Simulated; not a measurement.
Stability checks on a candidate for LiBH₄

The structure comes from a generated guess, relaxed at this level; another structure or a mixture of phases may lie lower.

Method: DFT PBE, scalar-relativistic, plane waves, PAW. The final run on the 12-atom cell used 420 eV, a Γ-centred 6×6×4 mesh, 0.02 eV smearing and no spin polarisation.

```cif
data_structure
_symmetry_space_group_name_H-M 'Cc'
_symmetry_Int_Tables_number 9
_cell_length_a 4.1610
_cell_length_b 7.4231
_cell_length_c 6.6963
_cell_angle_alpha 90.000
_cell_angle_beta 99.222
_cell_angle_gamma 90.000
_cell_volume 204.16
loop_
_atom_site_label
_atom_site_type_symbol
_atom_site_symmetry_multiplicity
_atom_site_Wyckoff_symbol
_atom_site_fract_x
_atom_site_fract_y
_atom_site_fract_z
_atom_site_occupancy
Li1 Li 4 a 0.56050 0.14192 0.92773 1
B1 B 4 a 0.99022 0.33233 0.05057 1
H1 H 4 a 0.20355 0.43098 0.13700 1
H2 H 4 a 0.82636 0.40705 0.90569 1
H3 H 4 a 0.10749 0.19488 0.99170 1
H4 H 4 a 0.30308 0.21191 0.66650 1
```

The zero of energy is the elements' standard structures at the same level (H₂ as a molecule); no fitted shifts are applied.

Problem. These tests were run: energy against the elements; phonons on a 2×2×1 q mesh. What do they show?

Solution.

```csv
test,result
energy against the elements,−0.326 eV/atom
phonons on a 2×2×1 q mesh,"no imaginary mode on the mesh, but the interpolation dips to 16i cm⁻¹ between its points"
```

It fails none of these tests outright. Whether a mixture of other phases lies lower isn't tested here. Undecided within the accuracy: phonons on a 2×2×1 q mesh.

With hydrogen, zero-point motion can shift formation energies by some tens of meV/atom. The run for the phonons used a 6×6×4 k mesh.

Wall times, where recorded: PBE single point (12 atoms), 8.9 s; PBE cell relaxation (12 atoms), 84 s; PBE phonon run, 13 min. They ran on one thread of Arm Neoverse V1. Launch command: `dft run input.yaml --threads 1 --pin off --max-ram 2560MiB --backend cpu --events-out ev --progress --plain --runs-dir out`. This isn't a like-for-like benchmark. The hosts were shared, so the times are rough. The program was a development build.
